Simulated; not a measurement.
The elements of this relaxed trial crystal are hidden behind letters.

```
lattice vectors (Å)
   3.4106    0.0000    0.0000
   0.0000    3.4106    0.0000
   0.0000    0.0000    7.0773
fractional positions
X 0.5000 0.0000 0.7408
X 0.0000 0.5000 0.2592
Z 0.0000 0.0000 0.0000
Z 0.5000 0.5000 0.0000
Q 0.5000 0.0000 0.3748
Q 0.0000 0.5000 0.6252
```

All numbers below come from DFT PBE, scalar-relativistic, plane waves, PAW. Cutoff 420 eV, Γ-centred 10×10×6 mesh (6-atom cell), Gaussian smearing of 0.10 eV, collinear spin.

```
Space group                                : P4/nmm (No. 129)
Conventional cell                          : a = 3.411 Å, c = 7.077 Å
Volume per atom                            : 13.72 Å³
Density                                    : 4.52 g/cm³
Energy over the elements                   : −0.19 eV/atom
Gap on the 10×10×6 mesh of the 6-atom cell : 0 eV (a metal)
Net moment per atom                        : 0.56 μB
```

Energies are uncorrected and count from the elements' standard states at the same level.

Task: X is a d-block element of period 4, Z is a p-block element of period 3 and Q is a p-block element of period 3. Which elements are they?

Result: X = Cr, Z = Si, Q = S, so the formula is CrSiS. Density times volume gives a mean mass of 4.52 × 13.72/1.6605 = 37.3 u per atom, and this set has 37.4 u. Cr is surrounded by 4 Si at 2.50 Å and 5 S at 2.55–2.59 Å; Si is surrounded by 4 Si at 2.41 Å and 4 Cr at 2.50 Å; S has 5 Cr at 2.55–2.59 Å. Swapping Si and S leaves the mass as it is, so only the distances can place them.

No Hubbard U is applied to the 3d shell of Cr. Another magnetic order may lie lower. Symmetry constrained the relaxation, so the result can be a saddle point. Another cell of the same search, in P4/nmm, lies 15 meV/atom lower, so this cell isn't the stable form at this level.

Cost: 3 of the runs behind this (PBE cell relaxation; inputs of 6 to 12 atoms) took 33 s to 4 min of wall time each, on one thread of Arm Neoverse V1. Launch command: `dft run input.yaml --threads 1 --pin off --max-ram 2560MiB --backend cpu --events-out ev --progress --plain --runs-dir out`. The hosts were shared, and the program was a development build.
